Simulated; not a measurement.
All numbers below come from DFT PBE, scalar-relativistic, plane waves, PAW. All cells share a 420 eV cutoff and Γ-centred k meshes spaced at most about 0.3 Å⁻¹ (about 0.25 or finer for metals, 2π included). No spin polarisation.

Temperature and zero-point effects are left out.

Two forms of SbAu₃S₃ were relaxed alike.

A.

```
CELL_PARAMETERS angstrom
5.10106 0.00000 0.00000
0.00000 5.10106 0.00000
0.00000 0.00000 5.59185
ATOMIC_POSITIONS crystal
Sb 0.00000 0.00000 0.08913
S 0.50000 0.00000 0.31373
S 0.00000 0.50000 0.31373
S 0.50000 0.50000 0.80454
Au 0.50000 0.50000 0.30669
Au 0.50000 0.00000 0.78658
Au 0.00000 0.50000 0.78658
```

B.

```
CELL_PARAMETERS angstrom
5.77329 0.00000 0.00000
-2.88664 4.99981 0.00000
0.00000 0.00000 5.07762
ATOMIC_POSITIONS crystal
Sb 0.00000 0.00000 0.00000
S 0.50000 0.00000 0.50000
S 0.00000 0.50000 0.50000
S 0.50000 0.50000 0.50000
Au 0.50000 0.00000 0.00000
Au 0.00000 0.50000 0.00000
Au 0.50000 0.50000 0.00000
```

Question: Which form is favoured at zero pressure, and by what margin per atom?

Answer: A is lower, by 240 meV/atom. A has space group P4mm (No. 99), 20.8 Å³/atom and no gap on its mesh; B has space group P6/mmm (No. 191), 20.9 Å³/atom and no gap. The shortest distance is 2.55 Å (Au–S) in A and 2.54 Å (Au–S) in B. Even the lower one lies +0.16 eV/atom against the reference forms of the elements (uncorrected), so neither is stable at this level. In A, Sb has 4 S at 2.84 Å and 4 Au at 3.06 Å; S on a site of symmetry 2mm is surrounded by 3 Au at 2.55–2.64 Å, 2 Sb at 2.84 Å and 1 Au at 2.95 Å; Au on a site of symmetry 4mm is surrounded by 4 S at 2.55 Å and 2 S at 2.78–2.81 Å; 2 more sites not described. In B, Sb has 6 Au at 2.89 Å; S is surrounded by 2 Au at 2.54 Å and 4 S at 2.89 Å; Au is surrounded by 2 S at 2.54 Å, 2 Sb at 2.89 Å and 4 Au at 2.89 Å. Both come from invented guesses.

Spin–orbit coupling, which can matter for Au and Sb, is left out. Cells relaxed within their symmetry can be saddle points.
